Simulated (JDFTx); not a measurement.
Crystal: CuO.

```
Cu O
1.0
     2.55255    0.00000    0.00000
     0.00000    2.55255    0.00000
     0.00000    0.00000    2.55255
Cu O
1 1
Direct
  0.00000 0.00000 0.00000
  0.50000 0.50000 0.50000
```

Measurements of this composition are mostly on another form, of space group No. 15.

| Item | Value |
| --- | --- |
| Program | JDFTx 1.7.0 (patched build) |
| Task | relaxation of cell and atoms |
| Functional | PBE |
| Potentials or basis | SPMS-PBE-1.0 with smoothed tails |
| Cutoff | 1361 eV |
| Density cutoff | 10885 eV |
| k mesh | 6 × 6 × 6 |
| Occupations | fermi-dirac, width 0.05 eV |
| Spin | no spin polarisation |

At the start: pressure 21.3 GPa; volume 8.32 Å³/atom.

Problem. How do energy, volume and symmetry change on relaxing?

Solution. Over 7 steps the energy falls by 51.5 meV/atom and the volume is 9.16 Å³/atom (+10.2 %); space group Pm-3m (No. 221, to 0.05 Å).

The path:
```tsv
step	energy change (eV)	largest force (eV/Å)	pressure (GPa)	volume (Å³)
1	0.0000	0.0000	21.33	16.63
2	-0.0218	0.0000	18.57	16.81
3	-0.1010	0.0000	2.53	18.07
4	-0.1029	0.0000	0.41	18.29
5	-0.1030	0.0000	0.08	18.32
6	-0.1030	0.0000	-0.01	18.33
7	-0.1030	0.0000	0.00	18.33
```

Final structure:
```
CELL_PARAMETERS angstrom
2.63666 0.00000 0.00000
0.00000 2.63666 0.00000
0.00000 0.00000 2.63666
ATOMIC_POSITIONS crystal
Cu 0.00000 0.00000 0.00000
O 0.50000 0.50000 0.50000
```

Caveat: the k mesh is coarse (spacing up to 0.41 Å⁻¹), so the values aren't converged; the plane waves are those of the starting cell, so after so large a change of volume the result is rough; an odd number of electrons without spin polarisation forces a metal; a magnetic or distorted state may lie lower; the run has no spin polarisation.

Run time: the PBE cell relaxation behind this (2 atoms in its input) took 96 s of wall time on one thread of Arm Neoverse V1. Launch command: `jdftx -c 1 -i CuO.in -o CuO.out`. The host was shared with other jobs, which can slow a run.
